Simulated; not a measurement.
Computed with DFT PBE, scalar-relativistic, plane waves, PAW. All cells share a 420 eV cutoff and Γ-centred k meshes spaced at most about 0.3 Å⁻¹ (about 0.25 or finer for metals, 2π included). No spin polarisation.

Temperature and zero-point effects are left out.

Two relaxed structures of Sn₂TeS₃:

A.

```yaml
crystal:
  lattice:
    - [3.74244, 2.16070, 3.65154]
    - [-3.74244, 2.16070, 3.65154]
    - [0.00000, -4.32139, 3.65154]
  atoms:
    - { symbol: Sn, position: [0.69029, 0.69029, 0.69029] }
    - { symbol: Sn, position: [0.30971, 0.30971, 0.30971] }
    - { symbol: Te, position: [0.00000, 0.00000, 0.00000] }
    - { symbol: S, position: [0.00000, 0.50000, 0.00000] }
    - { symbol: S, position: [0.50000, 0.00000, 0.00000] }
    - { symbol: S, position: [0.00000, 0.00000, 0.50000] }
```

B.

```yaml
crystal:
  lattice:
    - [7.05717, 0.00000, 0.00000]
    - [-3.52859, 6.11169, 0.00000]
    - [0.00000, 0.00000, 3.51797]
  atoms:
    - { symbol: Sn, position: [0.66667, 0.33333, 0.00000] }
    - { symbol: Sn, position: [0.33333, 0.66667, 0.00000] }
    - { symbol: Te, position: [0.00000, 0.00000, 0.00000] }
    - { symbol: S, position: [0.50000, 0.00000, 0.50000] }
    - { symbol: S, position: [0.00000, 0.50000, 0.50000] }
    - { symbol: S, position: [0.50000, 0.50000, 0.50000] }
```

Question: Which is lower in energy, and by how much?

Answer: A is lower, by 60 meV/atom. A has space group R-3m (No. 166), 29.5 Å³/atom and no gap on its mesh; B has space group P6/mmm (No. 191), 25.3 Å³/atom and no gap. Counting S or Te atoms around Sn (for each partner element, those within 1.25 times its shortest distance or 1.15 times the sum of covalent radii, where it is the nearest in units of that sum or under 1.3), A has Sn 4 and B has Sn 6. The lower one is the more open, so pressure narrows the difference. In A, Sn is surrounded by 3 S at 2.67 Å and 1 Te at 3.39 Å; Te is surrounded by 6 S at 2.83 Å and 2 Sn at 3.39 Å; S has 2 Sn at 2.67 Å and 2 Te at 2.83 Å. In B, Sn has 6 S at 2.69 Å; around Te lie 2 Te at 3.52 Å and 12 S at 3.94 Å; S is surrounded by 4 Sn at 2.69 Å, 6 S at 3.52–3.53 Å and 4 Te at 3.94 Å. Both come from invented guesses. The lowest form computed isn't among them: it has space group P-3m1 (No. 164), 24.2 Å³/atom and lies 113 meV/atom below the best shown.

These runs have no spin–orbit coupling, which can matter for Te. The zero gap of P6/mmm may come from the functional, which often closes small gaps. Cells relaxed within their symmetry can be saddle points. Some candidate types were left out of the draw beforehand, so a known form may be missing.
